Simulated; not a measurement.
Relaxing As₂Ru

Level of theory: DFT PBE, scalar-relativistic, plane waves, PAW. Cutoff 420 eV, Γ-centred k mesh, Gaussian smearing, no spin polarisation in the final step.

As₂Ru was placed on the sites of a reported TbCd2 cell (P6/mmm, No. 191), with Ru in place of Tb, As in place of Cd, at a guessed volume.

```yaml
crystal:
  lattice:
    - [4.28655, 0.00000, 0.00000]
    - [-2.14328, 3.71226, 0.00000]
    - [0.00000, 0.00000, 3.01501]
  atoms:
    - { symbol: As, position: [0.33333, 0.66667, 0.50000] }
    - { symbol: As, position: [0.66667, 0.33333, 0.50000] }
    - { symbol: Ru, position: [0.00000, 0.00000, 0.00000] }
```

Cell and atoms relax at zero pressure; the relaxation can't lower the symmetry of the start. After a coarse first stage the cell is made exact in the group found at 0.06 Å.

The zero of energy is the elements' standard structures at the same level; no fitted shifts are applied.

Q: Which crystal results?

A: It keeps P6/mmm (No. 191). Conventional cell: a = 4.485 Å, c = 2.858 Å. As has 3 As at 2.59 Å, 2 As at 2.86 Å and 6 Ru at 2.96 Å; Ru is coordinated by 2 Ru at 2.86 Å and 12 As at 2.96 Å.

Space group P6/mmm (No. 191). a = 4.485 Å, b = 4.485 Å, c = 2.858 Å, α = 90.00°, β = 90.00°, γ = 120.00°
```tsv
atom	site	symmetry	x	y	z
As	2d	-6m2	0.3333	0.6667	0.5000
Ru	1a	6/mmm	0.0000	0.0000	0.0000
```

Q: What are its volume, energy, density and gap?

A: The volume per atom is 16.60 Å³. The density is 8.37 g/cm³. The energy over the elements is 0.69 eV/atom. The gap on the 12×12×16 mesh is 0 eV (a metal).

The final run used a 12×12×16 mesh on its 3-atom cell and 0.10 eV smearing. The k mesh leaves about 4 meV/atom of noise in metals. A structure relaxed within its symmetry needn't be a true minimum.

Cost: 3 runs of about 2 core-minutes in all, on Arm Neoverse V1 (shared hosts).